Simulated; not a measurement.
# Si: from a guess to a relaxed structure, part 3 of 3

Where does this trial cell of Si go when cell and atoms are let free?

DFT PBE, scalar-relativistic, plane waves, PAW.

### 4 Relaxation on the finer mesh

The end of the coarse run is the new start.

Contents of input.yaml:

```yaml
crystal:
  lattice:
    - [2.4040402747, 0.0, 0.0]
    - [0.0, 3.497627921, 0.0]
    - [0.0, 0.0, 27.40863424]
  atoms:
    - { symbol: Si, position: [0.0, 0.0, 0.3200201587] }
    - { symbol: Si, position: [0.5, 0.5, 0.2637374945] }
  periodic: [true, true, false]
basis:
  ecutwfc: 420
kpoints:
  mp_grid: { grid: [22, 16, 1] }
hamiltonian:
  xc: pbe
scf:
  occupations: { method: gaussian, width: 0.1 }
output:
  forces: true
  stress: true
  eigenvalues: true
relax:
  adjacent_minimum: "off"
  f_tol: 0.01
  max_steps: 80
  cell: { stress_2d_tol: 0.02 }
```

On the command line:

```
> dft run input.yaml --threads 1 --pin off --max-ram 2048MiB --backend cpu --events-out ev --progress --plain --runs-dir out
```

The log of the run:

```text
Warning: RAYON_NUM_THREADS=1 ignored (pool sized by the plan → 1); use --threads N
Engine: dft, x86_64-unknown-linux-gnu
Pseudopotentials: kind: paw
Pseudopotential: Si, paw, valence charge 4, recommended cutoff 420 eV (normal), Si.paw
Functional definition: PBE
  parameter kappa = 0.804
  parameter beta = 0.06672455060314922
  exchange = pbe_x(kappa = kappa, mu = beta*pi^2/3)
  correlation = pbe_c(beta = beta)
Crystal: 2 atoms, lattice volume = 230.464 Å³
Basis set: ecut = 420 eV, 4417 PW (Γ), exchange–correlation on 36×48×384 points (8 copies of the dense FFT grid, shifted against one another)
Bands: 8, of which v1, the nominal top of the filled ones, is band 4 counted from 1 (3 counted from 0)
Symmetry: 8 space group operations
Space group: Pmmn (ITA 59), of the structure as read, at distance tolerance 6.1e-5 Å
k-points: 108 of 352
Non-local potential: Si, projectors of the file, l = 0: 2, l = 1: 2, l = 2: 2
PAW form: soft (Blöchl's): semilocal exchange-correlation on the pseudo side does not see the compensation charge
PAW one-centre angular grid: Si, 110 points (default); XC on 64 Gauss nodes
Initial density: superposition of atomic densities (neutral atoms: chi_scale 0, normalization atom), corrected by the library's trained network
Initial wavefunctions: pseudopotential atomic-orbital guess
Functional: x = pbe(κ = 0.804, μ = 0.2195149727645171), c = pbe(β = 0.06672455060314922)
SCF iter   1: F=—  HF=-1270.008012 eV  |F-HF|=—  |Δ(HF+E_count)|=         —  Δρ=1.01e-3  dr2=5.00e-3  ethr=1.77e-3  ⟨swp⟩=11.1  Hψ=11537  notcnv=0
preconditioner: auto → LDOS  [insulator: Δε(μ)=0.099 eV  Ē_g=8.535 eV  σ=0.100 eV  W_gap=0.51  n_scr=12 (ndim 8)  ℏωp=6.9 eV  f_vac=0.756  D(μ)=0.50/eV (n_scr^D=4)  ε∞_Penn≈1.7  β→1.0]
SCF iter   2: F=—  HF=-1270.010011 eV  |F-HF|=—  |Δ(HF+E_count)|=   2.00e-3  Δρ=6.82e-4  dr2=4.09e-3  ethr=6.25e-5  ⟨swp⟩=3.5  Hψ=2817  notcnv=0  defer=1
SCF iter   3: F=—  HF=-1270.008915 eV  |F-HF|=—  |Δ(HF+E_count)|=   1.10e-3  Δρ=1.29e-4  dr2=1.04e-4  ethr=5.11e-5  ⟨swp⟩=2.2  Hψ=1331  notcnv=0  defer=1
SCF iter   4: F=—  HF=-1270.008940 eV  |F-HF|=—  |Δ(HF+E_count)|=   2.49e-5  Δρ=2.02e-5  dr2=1.18e-6  ethr=1.30e-6  ⟨swp⟩=3.3  Hψ=1753  notcnv=0  defer=1
SCF iter   5: F=—  HF=-1270.008966 eV  |F-HF|=—  |Δ(HF+E_count)|=   2.59e-5  Δρ=2.30e-6  dr2=9.61e-9  ethr=1.47e-8  ⟨swp⟩=3.5  Hψ=1683  notcnv=0  defer=1
iter 6 did not close the SCF: its close was put off until two iterations running show no level that it waits for move by more than its bar (scf_convergence_deferred on its scf_iter line)
SCF iter   6: F=-1270.008966 eV  HF=-1270.008966 eV  |F-HF|=1.65e-9  |Δ(HF+E_count)|=   6.76e-8  Δρ=2.06e-7  dr2=1.13e-10  ethr=1.20e-10  ⟨swp⟩=8.9  Hψ=7138  notcnv=0
SCF iter   7: F=-1270.008966 eV  HF=-1270.008966 eV  |F-HF|=8.16e-11  |Δ(HF+E_count)|=   1.61e-9  Δρ=3.22e-8  dr2=2.04e-12  ethr=1.41e-12  ⟨swp⟩=1.7  Hψ=2941  notcnv=0
SCF 1 converged in 7 iterations: F = -1270.008966 eV  dr2 = 2.04e-12
relax step   1: F+E_penalty+E_count = -1270.00896574 eV  Δ(F+E_penalty+E_count) = +0.000e0 eV  max|allowed force component| = 1.923e-2 eV/Å  Δτ_max = 0.0000 Å  P = +0.469 N/m  Ω = 230.464 Å³  fix = [c, alpha, beta]  reactions: c -0.000 N/m  (7 SCF iters, dr2 threshold 1.00e-7 eV, accepted)
Crystal: 2 atoms, lattice volume = 229.772 Å³
Basis set: ecut = 420 eV, 4405 PW (Γ), exchange–correlation on 36×48×384 points (8 copies of the dense FFT grid, shifted against one another)
Initial density: handed on by an earlier stage of this run
Initial wavefunctions: those handed on with the density
iter 1 solved again at ethr=3.40e-6 eV; its pass at ethr=3.10e-3 eV (dr2=2.72e-4 eV) is discarded
SCF iter   1: F=—  HF=-1270.017941 eV  |F-HF|=—  |Δ(HF+E_count)|=         —  Δρ=3.64e-4  dr2=3.31e-4  ethr=3.40e-6  ⟨swp⟩=4.3  Hψ=10849  notcnv=0
preconditioner: auto → LDOS  [metal: Δε(μ)=0.087 eV  Ē_g=8.535 eV  σ=0.100 eV  W_gap=0.45  n_scr=12 (ndim 8)  ℏωp=6.9 eV  f_vac=0.755  D(μ)=0.81/eV (n_scr^D=6)  β→1.0]
SCF iter   2: F=—  HF=-1270.017834 eV  |F-HF|=—  |Δ(HF+E_count)|=   1.08e-4  Δρ=8.14e-5  dr2=1.34e-5  ethr=3.40e-6  ⟨swp⟩=2.6  Hψ=1357  notcnv=0
SCF iter   3: F=—  HF=-1270.017857 eV  |F-HF|=—  |Δ(HF+E_count)|=   2.30e-5  Δρ=1.21e-5  dr2=5.11e-7  ethr=1.68e-7  ⟨swp⟩=3.4  Hψ=1748  notcnv=0
SCF iter   4: F=-1270.017857 eV  HF=-1270.017857 eV  |F-HF|=1.09e-8  |Δ(HF+E_count)|=   2.33e-7  Δρ=5.47e-6  dr2=1.87e-7  ethr=2.50e-9  ⟨swp⟩=11.8  Hψ=7036  notcnv=0
SCF 2 converged in 4 iterations: F = -1270.017857 eV  dr2 = 1.87e-7
relax step   2: F+E_penalty+E_count = -1270.01785679 eV  Δ(F+E_penalty+E_count) = -8.891e-3 eV  max|allowed force component| = 6.810e-3 eV/Å  Δτ_max = 0.0031 Å  P = +0.210 N/m  Ω = 229.772 Å³  energy of the carried Pulay correction = +1.485e-5 eV  fix = [c, alpha, beta]  reactions: c -0.000 N/m  (4 SCF iters, dr2 threshold 2.00e-7 eV, accepted)
Crystal: 2 atoms, lattice volume = 226.476 Å³
Basis set: ecut = 420 eV, 4381 PW (Γ), exchange–correlation on 36×48×384 points (8 copies of the dense FFT grid, shifted against one another)
iter 1 solved again at ethr=1.64e-5 eV; its pass at ethr=3.10e-3 eV (dr2=1.31e-3 eV) is discarded
SCF iter   1: F=—  HF=-1270.027085 eV  |F-HF|=—  |Δ(HF+E_count)|=         —  Δρ=7.36e-4  dr2=1.19e-3  ethr=1.64e-5  ⟨swp⟩=3.6  Hψ=11259  notcnv=0
preconditioner: auto → LDOS  [metal: Δε(μ)=0.033 eV  Ē_g=8.532 eV  σ=0.100 eV  W_gap=0.18  n_scr=12 (ndim 8)  ℏωp=7.0 eV  f_vac=0.753  D(μ)=0.61/eV (n_scr^D=6)  β→1.0]
SCF iter   2: F=—  HF=-1270.026783 eV  |F-HF|=—  |Δ(HF+E_count)|=   3.01e-4  Δρ=1.70e-4  dr2=7.50e-5  ethr=1.48e-5  ⟨swp⟩=2.4  Hψ=1326  notcnv=0
SCF iter   3: F=—  HF=-1270.026809 eV  |F-HF|=—  |Δ(HF+E_count)|=   2.55e-5  Δρ=4.44e-5  dr2=1.22e-5  ethr=9.37e-7  ⟨swp⟩=3.5  Hψ=1884  notcnv=0
SCF iter   4: F=—  HF=-1270.026807 eV  |F-HF|=—  |Δ(HF+E_count)|=   1.88e-6  Δρ=1.33e-5  dr2=8.72e-7  ethr=1.53e-7  ⟨swp⟩=2.5  Hψ=1371  notcnv=0
SCF iter   5: F=-1270.026808 eV  HF=-1270.026807 eV  |F-HF|=8.92e-8  |Δ(HF+E_count)|=   2.87e-7  Δρ=3.30e-6  dr2=3.20e-8  ethr=2.50e-9  ⟨swp⟩=11.6  Hψ=6984  notcnv=0
SCF 3 converged in 5 iterations: F = -1270.026808 eV  dr2 = 3.20e-8
relax step   3: F+E_penalty+E_count = -1270.02680750 eV  Δ(F+E_penalty+E_count) = -8.951e-3 eV  max|allowed force component| = 2.896e-2 eV/Å  Δτ_max = 0.0159 Å  P = -0.168 N/m  Ω = 226.476 Å³  energy of the carried Pulay correction = +8.616e-5 eV  fix = [c, alpha, beta]  reactions: c -0.000 N/m  (5 SCF iters, dr2 threshold 2.00e-7 eV, accepted)
Crystal: 2 atoms, lattice volume = 226.266 Å³
Basis set: ecut = 420 eV, 4373 PW (Γ), exchange–correlation on 36×48×384 points (8 copies of the dense FFT grid, shifted against one another)
iter 1 solved again at ethr=1.05e-6 eV; its pass at ethr=3.10e-3 eV (dr2=8.43e-5 eV) is discarded
SCF iter   1: F=—  HF=-1270.026478 eV  |F-HF|=—  |Δ(HF+E_count)|=         —  Δρ=1.71e-4  dr2=1.02e-4  ethr=1.05e-6  ⟨swp⟩=4.7  Hψ=10740  notcnv=0
preconditioner: auto → LDOS  [metal: Δε(μ)=0.076 eV  Ē_g=8.577 eV  σ=0.100 eV  W_gap=0.40  n_scr=12 (ndim 8)  ℏωp=7.0 eV  f_vac=0.754  D(μ)=0.74/eV (n_scr^D=6)  β→1.0]
SCF iter   2: F=—  HF=-1270.026460 eV  |F-HF|=—  |Δ(HF+E_count)|=   1.81e-5  Δρ=9.01e-5  dr2=5.44e-5  ethr=1.05e-6  ⟨swp⟩=2.8  Hψ=1356  notcnv=0
SCF iter   3: F=—  HF=-1270.026453 eV  |F-HF|=—  |Δ(HF+E_count)|=   7.46e-6  Δρ=2.11e-5  dr2=2.18e-6  ethr=6.81e-7  ⟨swp⟩=2.7  Hψ=1356  notcnv=0
iter 4 did not close the SCF: its close was put off until two iterations running show no level that it waits for move by more than its bar (scf_convergence_deferred on its scf_iter line)
SCF iter   4: F=-1270.026453 eV  HF=-1270.026453 eV  |F-HF|=8.92e-8  |Δ(HF+E_count)|=   4.93e-7  Δρ=3.77e-6  dr2=4.54e-8  ethr=1.51e-9  ⟨swp⟩=9.5  Hψ=7504  notcnv=0
iter 5 did not close the SCF: its close was put off until two iterations running show no level that it waits for move by more than its bar (scf_convergence_deferred on its scf_iter line)
SCF iter   5: F=-1270.026454 eV  HF=-1270.026454 eV  |F-HF|=4.56e-9  |Δ(HF+E_count)|=   1.00e-7  Δρ=4.01e-7  dr2=3.90e-10  ethr=5.67e-10  ⟨swp⟩=4.9  Hψ=4456  notcnv=0
SCF iter   6: F=-1270.026454 eV  HF=-1270.026454 eV  |F-HF|=4.97e-10  |Δ(HF+E_count)|=   4.13e-9  Δρ=4.93e-8  dr2=4.64e-12  ethr=4.87e-12  ⟨swp⟩=2.4  Hψ=3588  notcnv=0
SCF 4 converged in 6 iterations: F = -1270.026454 eV  dr2 = 4.64e-12
relax step   4: F+E_penalty+E_count = -1270.02645351 eV  Δ(F+E_penalty+E_count) = +3.540e-4 eV  max|allowed force component| = 7.352e-2 eV/Å  Δτ_max = 0.0093 Å  P = +0.056 N/m  Ω = 226.266 Å³  energy of the carried Pulay correction = +9.074e-5 eV  fix = [c, alpha, beta]  (6 SCF iters, dr2 threshold 1.21e-7 eV, rejected (line search))
Crystal: 2 atoms, lattice volume = 226.271 Å³
iter 1 solved again at ethr=4.31e-7 eV; its pass at ethr=3.10e-3 eV (dr2=3.45e-5 eV) is discarded
SCF iter   1: F=—  HF=-1270.026968 eV  |F-HF|=—  |Δ(HF+E_count)|=         —  Δρ=1.21e-4  dr2=4.11e-5  ethr=4.31e-7  ⟨swp⟩=4.8  Hψ=10579  notcnv=0
preconditioner: auto → LDOS  [metal: Δε(μ)=0.048 eV  Ē_g=8.551 eV  σ=0.100 eV  W_gap=0.26  n_scr=12 (ndim 8)  ℏωp=7.0 eV  f_vac=0.753  D(μ)=0.61/eV (n_scr^D=6)  β→1.0]
SCF iter   2: F=—  HF=-1270.026963 eV  |F-HF|=—  |Δ(HF+E_count)|=   4.98e-6  Δρ=5.21e-5  dr2=1.94e-5  ethr=4.31e-7  ⟨swp⟩=2.8  Hψ=1352  notcnv=0
SCF iter   3: F=—  HF=-1270.026961 eV  |F-HF|=—  |Δ(HF+E_count)|=   2.64e-6  Δρ=1.54e-5  dr2=1.51e-6  ethr=2.42e-7  ⟨swp⟩=2.8  Hψ=1419  notcnv=0
SCF iter   4: F=—  HF=-1270.026961 eV  |F-HF|=—  |Δ(HF+E_count)|=   2.54e-7  Δρ=3.57e-6  dr2=5.10e-8  ethr=1.88e-8  ⟨swp⟩=2.8  Hψ=1379  notcnv=0
SCF iter   5: F=—  HF=-1270.026975 eV  |F-HF|=—  |Δ(HF+E_count)|=   1.40e-5  Δρ=5.40e-7  dr2=8.12e-10  ethr=6.37e-10  ⟨swp⟩=3.0  Hψ=1528  notcnv=0
SCF iter   6: F=—  HF=-1270.026975 eV  |F-HF|=—  |Δ(HF+E_count)|=   6.76e-9  Δρ=4.51e-8  dr2=3.50e-12  ethr=1.02e-11  ⟨swp⟩=3.1  Hψ=1674  notcnv=0
SCF iter   7: F=-1270.026975 eV  HF=-1270.026975 eV  |F-HF|=1.34e-11  |Δ(HF+E_count)|=  2.57e-10  Δρ=8.00e-9  dr2=1.42e-13  ethr=1.00e-12  ⟨swp⟩=11.2  Hψ=6668  notcnv=0
SCF 5 converged in 7 iterations: F = -1270.026975 eV  dr2 = 1.42e-13
relax step   5: F+E_penalty+E_count = -1270.02697499 eV  Δ(F+E_penalty+E_count) = -1.675e-4 eV  max|allowed force component| = 2.349e-3 eV/Å  Δτ_max = 0.0026 Å  P = -0.058 N/m  Ω = 226.271 Å³  energy of the carried Pulay correction = +9.063e-5 eV  fix = [c, alpha, beta]  reactions: c -0.000 N/m  (7 SCF iters, accepted)
Crystal: 2 atoms, lattice volume = 225.682 Å³
iter 1 solved again at ethr=5.39e-7 eV; its pass at ethr=3.10e-3 eV (dr2=4.31e-5 eV) is discarded
SCF iter   1: F=—  HF=-1270.026984 eV  |F-HF|=—  |Δ(HF+E_count)|=         —  Δρ=7.91e-5  dr2=4.16e-5  ethr=5.39e-7  ⟨swp⟩=3.5  Hψ=9992  notcnv=0
preconditioner: auto → LDOS  [metal: Δε(μ)=0.029 eV  Ē_g=8.561 eV  σ=0.100 eV  W_gap=0.16  n_scr=12 (ndim 8)  ℏωp=7.0 eV  f_vac=0.753  D(μ)=0.59/eV (n_scr^D=6)  β→1.0]
SCF iter   2: F=—  HF=-1270.026980 eV  |F-HF|=—  |Δ(HF+E_count)|=   4.01e-6  Δρ=5.95e-5  dr2=2.87e-5  ethr=5.19e-7  ⟨swp⟩=2.4  Hψ=1302  notcnv=0
SCF iter   3: F=—  HF=-1270.026974 eV  |F-HF|=—  |Δ(HF+E_count)|=   6.57e-6  Δρ=6.20e-6  dr2=2.80e-7  ethr=3.59e-7  ⟨swp⟩=2.6  Hψ=1351  notcnv=0
SCF iter   4: F=—  HF=-1270.026989 eV  |F-HF|=—  |Δ(HF+E_count)|=   1.47e-5  Δρ=1.24e-6  dr2=2.54e-9  ethr=1.94e-10  ⟨swp⟩=8.7  Hψ=7322  notcnv=0
SCF iter   5: F=-1270.026989 eV  HF=-1270.026989 eV  |F-HF|=3.07e-9  |Δ(HF+E_count)|=   4.41e-8  Δρ=1.99e-7  dr2=9.51e-11  ethr=3.17e-11  ⟨swp⟩=3.8  Hψ=4011  notcnv=0
SCF 6 converged in 5 iterations: F = -1270.026989 eV  dr2 = 9.51e-11
relax step   6: F+E_penalty+E_count = -1270.02698867 eV  Δ(F+E_penalty+E_count) = -1.368e-5 eV  max|allowed force component| = 7.852e-3 eV/Å  Δτ_max = 0.0016 Å  P = +0.043 N/m  Ω = 225.682 Å³  energy of the carried Pulay correction = +1.035e-4 eV  fix = [c, alpha, beta]  reactions: c +0.000 N/m  (5 SCF iters, dr2 threshold 1.55e-8 eV, accepted)
Crystal: 2 atoms, lattice volume = 225.932 Å³
iter 1 solved again at ethr=1.06e-7 eV; its pass at ethr=3.10e-3 eV (dr2=8.47e-6 eV) is discarded
SCF iter   1: F=—  HF=-1270.027003 eV  |F-HF|=—  |Δ(HF+E_count)|=         —  Δρ=3.61e-5  dr2=8.03e-6  ethr=1.06e-7  ⟨swp⟩=3.7  Hψ=10038  notcnv=0
preconditioner: auto → LDOS  [metal: Δε(μ)=0.037 eV  Ē_g=8.555 eV  σ=0.100 eV  W_gap=0.21  n_scr=12 (ndim 8)  ℏωp=7.0 eV  f_vac=0.754  D(μ)=0.60/eV (n_scr^D=6)  β→1.0]
SCF iter   2: F=—  HF=-1270.027004 eV  |F-HF|=—  |Δ(HF+E_count)|=   5.45e-7  Δρ=2.50e-5  dr2=5.08e-6  ethr=1.00e-7  ⟨swp⟩=2.3  Hψ=1270  notcnv=0
SCF iter   3: F=—  HF=-1270.027003 eV  |F-HF|=—  |Δ(HF+E_count)|=   7.86e-7  Δρ=3.08e-6  dr2=7.30e-8  ethr=6.35e-8  ⟨swp⟩=2.6  Hψ=1372  notcnv=0
SCF iter   4: F=-1270.027003 eV  HF=-1270.027003 eV  |F-HF|=1.62e-8  |Δ(HF+E_count)|=   4.16e-8  Δρ=5.74e-7  dr2=5.31e-10  ethr=1.16e-10  ⟨swp⟩=10.4  Hψ=6486  notcnv=0
SCF 7 converged in 4 iterations: F = -1270.027003 eV  dr2 = 5.31e-10
relax step   7: F+E_penalty+E_count = -1270.02700277 eV  Δ(F+E_penalty+E_count) = -1.410e-5 eV  max|allowed force component| = 2.593e-4 eV/Å  Δτ_max = 0.0010 Å  P = +0.003 N/m  Ω = 225.932 Å³  energy of the carried Pulay correction = +9.804e-5 eV  fix = [c, alpha, beta]  reactions: c +0.000 N/m  (4 SCF iters, dr2 threshold 9.29e-9 eV, accepted)
Initial wavefunctions: pseudopotential atomic-orbital guess (no wavefunctions were taken with the density)
iter 1 solved again at ethr=2.07e-6 eV; its pass at ethr=3.10e-3 eV (dr2=1.66e-4 eV) is discarded
SCF iter   1: F=—  HF=-1270.026936 eV  |F-HF|=—  |Δ(HF+E_count)|=         —  Δρ=7.96e-6  dr2=1.18e-8  ethr=2.07e-6  ⟨swp⟩=4.6  Hψ=15032  notcnv=0
eigensolver tolerance schedule: the retry pair's looser diagonalisation over-reported the residual by 14041.22 of it (diagonalisation noise at an unbounded share of the residual, at the tolerance the schedule requests for it); recorded, not acted on — ethr = c·dr2/N_el stays at c = 1.0e-1
preconditioner: auto → LDOS  [metal: Δε(μ)=0.038 eV  Ē_g=8.556 eV  σ=0.100 eV  W_gap=0.21  n_scr=12 (ndim 8)  ℏωp=7.0 eV  f_vac=0.754  D(μ)=0.60/eV (n_scr^D=6)  β→1.0]
SCF iter   2: F=—  HF=-1270.026955 eV  |F-HF|=—  |Δ(HF+E_count)|=   1.94e-5  Δρ=6.93e-7  dr2=4.39e-10  ethr=1.47e-10  ⟨swp⟩=5.6  Hψ=2685  notcnv=0
SCF iter   3: F=—  HF=-1270.026955 eV  |F-HF|=—  |Δ(HF+E_count)|=  8.68e-10  Δρ=6.53e-8  dr2=8.45e-12  ethr=5.49e-12  ⟨swp⟩=2.9  Hψ=1539  notcnv=0
SCF iter   4: F=-1270.026955 eV  HF=-1270.026955 eV  |F-HF|=1.06e-10  |Δ(HF+E_count)|=  3.52e-10  Δρ=1.32e-8  dr2=4.09e-13  ethr=1.00e-12  ⟨swp⟩=14.4  Hψ=7664  notcnv=0
SCF 8 converged in 4 iterations: F = -1270.026955 eV  dr2 = 4.09e-13
relax step   8: F+E_penalty+E_count = -1270.02695518 eV  Δ(F+E_penalty+E_count) = +4.760e-5 eV  max|allowed force component| = 1.965e-4 eV/Å  Δτ_max = 0.0000 Å  P = +0.002 N/m  Ω = 225.932 Å³  fix = [c, alpha, beta]  reactions: c +0.000 N/m  stress off target by 1.94e-3 N/m on what of the cell is left free  SCF on the basis re-selected at this cell (its energy is not comparable with the rows above)  (4 SCF iters)
basis re-selected at this cell: Δ(F+E_penalty+E_count) = +4.760e-5 eV, ΔP = -0.002 N/m vs the last step (what re-selecting the basis moved, of the pressure what is left beyond the Pulay correction that the steps carried, after the strain that the cell walked since its last selection, with what the two solves' SCF thresholds leave and, on support functions, any second-order correction that the steps lacked; it is no measure of the basis error at this ecutwfc). This SCF's stress stands 1.94e-3 N/m from its target on what of the cell is left free (relax.cell.stress_2d_tol is 2.00e-2 N/m) and its largest allowed force component is 1.97e-4 eV/Å (relax.f_tol is 1.00e-2 eV/Å): within both
SCF converged after 4 iterations
Free energy (F): -1270.026955 eV
Harris-Foulkes:  -1270.026955 eV  (|F-HF|=1.06e-10)
Internal energy: -1270.023957 eV  (E = F + TS)
E sigma→0 (E₀):  -1270.025456 eV
Entropy (-TS):   -0.002998 eV (-1.499 meV/atom)
Fermi energy:    -4.682281 eV
--- Per-component energies (eV) ---
  E_band       = -77.730109
  E_kinetic    = 78.461648
  E_local      = -4043.555249  (includes V_loc(G=0)·N_el)
  E_nonlocal   = 51.883625
  E_hartree    = 1965.894858
  E_xc         = -109.773100
  E_vxc        = -92.477864  (∫ρ·V_xc dr)
  E_paw        = -1024.375467  (= ΣΔE_a)
  E_vpaw       = -3.832003  (= ΣTr[D̂ρ^β])
  E_aug_tail   = 0.000014  (compensation charges beyond the density's cutoff)
  E_ewald      = 1811.439713
  E_smearing   = -0.002998  (= −TS)
  E_closure    = -0.000000  (closes the sum)
  Σ components = -1270.026955   (vs F -1270.026955, Δ=0.00e0)
--- Forces (eV/Å), atoms counted from 1 ---
  atom   1  Si    -0.00000000    -0.00000000     0.00019651
  atom   2  Si     0.00000000     0.00000000    -0.00019651
  max |Σ_I F_I| component: 2.71e-20 eV/Å
--- 2D stress c σ (N/m, compression-positive) ---
        0.001370       0.000000       0.000000
        0.000000       0.001944       0.000000
        0.000000       0.000000       0.000000
  P = ½ c Tr σ = 0.0017 N/m
--- Band table (eV; the first three rows and the last of 108) ---
  k-point 0: bands = ["-17.4625", "-11.9325", "-6.6317", "-6.0353", "-3.3048", "-1.1772 (-1.1773°)", "-0.3335", "-0.2238"]
  k-point 1: bands = ["-17.4148", "-11.9127", "-6.6094", "-6.5781", "-2.7015", "-1.0889 (-1.0890°)", "-0.7708", "-0.1565"]
  k-point 2: bands = ["-17.2720", "-11.8668", "-7.5693", "-6.5521", "-1.6704 (-1.6704°)", "-1.6121 (-1.6121°)", "-0.6812", "-0.0004"]
  k-point 107: bands = ["-9.2174", "-9.2174", "-8.0273", "-8.0273", "-2.8655", "-2.8655", "-2.5797", "-2.5797"]
  ° read free of the cell's end (the report's vacuum.weakly_bound_levels)
--- Relaxed structure (7 steps of the walk, 6 accepted, 1 SCFs on fresh bases) ---
  F+E_penalty+E_count = -1270.02695518 eV   max|allowed force component| = 1.965e-4 eV/Å   (the final SCF, on the basis selected at the relaxed cell)
  cell:  # Å, volume = 225.9317 Å³
    - [2.4456743333813153, 4.380018764457593e-33, -9.075246953822701e-96]
    - [6.372470580586485e-33, 3.3704754542512823, -6.482930576456064e-81]
    - [-1.0346753630241941e-94, -5.080250872499729e-80, 27.40863424]
  atoms:
    - { symbol: Si, position: [-1.4836824602749686e-67, 2.7020240669484643e-19, 0.32064130684221015] }
    - { symbol: Si, position: [0.5, 0.49999999999999994, 0.26311634635778997] }
```

Wall time 3.1 min (1 thread of Intel Xeon Platinum 8259CL at 2.50GHz (Skylake/Cascade Lake), shared host); peak memory 0.65 GiB.

Step by step:

```csv
step,energy from step 1 (eV/cell),largest force component (eV/Å),area (Å²)
1,0.0000,0.0192,8.408
2,-0.0089,0.0068,8.383
3,-0.0178,0.0290,8.263
4,-0.0175,0.0735,8.255
5,-0.0180,0.0023,8.255
6,-0.0180,0.0079,8.234
7,-0.0180,0.0003,8.243
8,-0.0180,0.0002,8.243
```

Step 1 is the start. The plane-wave basis is chosen anew at step 8, where the geometry repeats and the energy can jump. Not accepted: step 4.

```csv
,before,after
a (Å),2.404,2.446
b (Å),3.498,3.370
γ (°),90.0,90.0
area (Å²/atom),4.20,4.12
thickness between outermost nuclei (Å),1.54,1.58
shortest distance (Å),2.404,2.446
layer group,pmmn (No. 46),pmmn (No. 46)
```

### 5 A run with other settings

Contents of input.yaml:

```yaml
crystal:
  lattice:
    - [2.4456743334, 0.0, 0.0]
    - [0.0, 3.3704754543, 0.0]
    - [0.0, 0.0, 27.40863424]
  atoms:
    - { symbol: Si, position: [0.0, 0.0, 0.3206413068] }
    - { symbol: Si, position: [0.5, 0.5, 0.2631163464] }
  periodic: [true, true, false]
basis:
  ecutwfc: 420
kpoints:
  mp_grid: { grid: [22, 16, 1] }
hamiltonian:
  xc: pbe
scf:
  occupations: { method: gaussian, width: 0.1 }
  convergence: { dr2_threshold: -1.0e-06 }
  max_iter: 50
output:
  forces: true
  eigenvalues: true
  stress: true
```

On the command line:

```
> dft run input.yaml --threads 1 --pin off --max-ram 2048MiB --backend cpu --events-out ev --progress --plain --runs-dir out
```

The log of the run:

```text
Error: invalid value for `scf.convergence.dr2_threshold`: must be finite and > 0; got -0.000001 eV
```

It took 0.04 s on 1 thread of Intel Xeon Platinum 8259CL at 2.50GHz (Skylake/Cascade Lake), shared host; peak memory 0.045 GiB.

### 6 Diagnosis

Nothing was computed: the input was turned down at the start. It says: «invalid value for `scf.convergence.dr2_threshold`: must be finite and > 0; got -0.000001 eV»

Look at the input: scf.convergence.dr2_threshold is -1.0e-06. A value lies outside the range that the key allows.

What to do: delete scf.convergence.dr2_threshold (the default then holds).

### 7 What came out

What follows sums up all 3 parts. Changes of volume or cell count from the first structure of part 1.

```
                              quantity                                value
symmetry at the end (tolerance 0.05 Å)            layer group pmmn (No. 46)
                          relaxed cell  a = 2.446 Å, b = 3.370 Å, γ = 90.0°
                                  area                         4.12 Å²/atom
    thickness between outermost nuclei                               1.58 Å
        energy over the standard state                        +0.80 eV/atom
                       gap on the mesh                         none (metal)
```

**Reading.** The layer group pmmn (No. 46) is kept, and the area per atom shrinks by 5.3 % from the first guess. It lies above the element's standard state, so it is metastable at best. No finished test with a distortion of lower symmetry is shown, so the end may be a saddle point.
